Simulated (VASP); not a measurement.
The system is NdN.

```
Nd N
1.0
     0.00000    2.56600    2.56600
     2.56600    0.00000    2.56600
     2.56600    2.56600    0.00000
Nd N
1 1
Direct
  0.50000 0.50000 0.50000
  0.00000 0.00000 0.00000
```

The cell comes from a database or a generator and needn't be the stable form of this composition.

Base run:

```yaml
Program: VASP 6.6.1
Functional: TPSS
Potentials_or_basis: VASP PAW PBE potentials, release 64 (Nd, N)
Cutoff: 520 eV
k_mesh: 7 × 7 × 7
Occupations: fermi-dirac, width 0.05 eV
Spin: collinear spin, ferromagnetic start
Starting_moments: "[3.0, 0.0] μB"
```

Its results: pressure -2.4 GPa; net moment 2.99 μB per cell; site moments Nd +2.76; N -0.11 μB.

Task: After a change of settings the same cell gave: pressure -14.3 GPa; net moment 2.99 μB per cell; site moments Nd +2.84; N -0.17 μB. Which change was it?
A. functional from TPSS to RPBE
B. functional from TPSS to LDA
C. functional from TPSS to revPBE
D. functional from TPSS to r2SCAN

Result: B.

Caveats: the magnetic or orbital state may not be the lowest; the PAW data sets were made with another functional, which shifts forces and pressure a little.

Runs at the PBE level aren't shown here.

Run times: 10 timed runs behind this (inputs of 2 atoms) took 2.5 to 9.7 min of wall time each (median 3.4 min), on one MPI rank of Intel Xeon Platinum 8375C (Ice Lake). Of these: LDA band structure, 2.5 min; revPBE band structure, 3.7 min; TPSS band structure, 8.1 min; r2SCAN band structure, 9.7 min. This isn't a like-for-like benchmark. The hosts were shared with other jobs.
